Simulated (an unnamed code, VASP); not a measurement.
**Al in VASP and in the unnamed code**

```
Al
1.0
     0.00000    2.02055   -2.02055
    -2.02055    0.00000    2.02055
     4.04109    4.04109    4.04109
Al
3
Direct
  0.00000 0.00000 0.00000
  0.33333 0.66667 0.33333
  0.66667 0.33333 0.66667
```

Alike in both runs: task single point; functional PBE; k mesh 16 × 16 × 6; occupations fermi-dirac, width 0.08 eV; no spin polarisation.

|  | VASP | unnamed code |
| --- | --- | --- |
| version | VASP 6.6.1 | unnamed code |
| potentials or method | VASP PAW PBE potentials, release 64 (Al), cutoff 520 eV | all-electron LAPW, scalar-relativistic |

The unnamed code gave:

| Item | Value |
| --- | --- |
| pressure (GPa) | 0.0 |

Question: Estimate VASP's values.

Answer: Pressure (GPa): -0.1.

The unnamed code ran all-electron here, so the differences hold the error of VASP's frozen core and of both bases.

Caveats: the run breaks the cell's symmetry a little (VASP).

Cost of the runs:

|  | VASP | unnamed code |
| --- | --- | --- |
| wall time | not given | 18 s |
| run on | 1 core | 1 thread |
| processor | Intel Xeon Platinum 8488C (Sapphire Rapids) | Intel Xeon Platinum 8259CL (Skylake/Cascade Lake) |
| launch command | `mpirun -np 1 vasp_std > vasp.out` | `dft run input.yaml --threads 1 --pin off --max-ram 3584MiB --backend cpu --events-out ev --progress --plain --runs-dir out` |

Each run was timed once on a host shared with other jobs, which can slow it. A time includes anything else that the run computed. The unnamed code was a development build. These times show the scale of the cost.
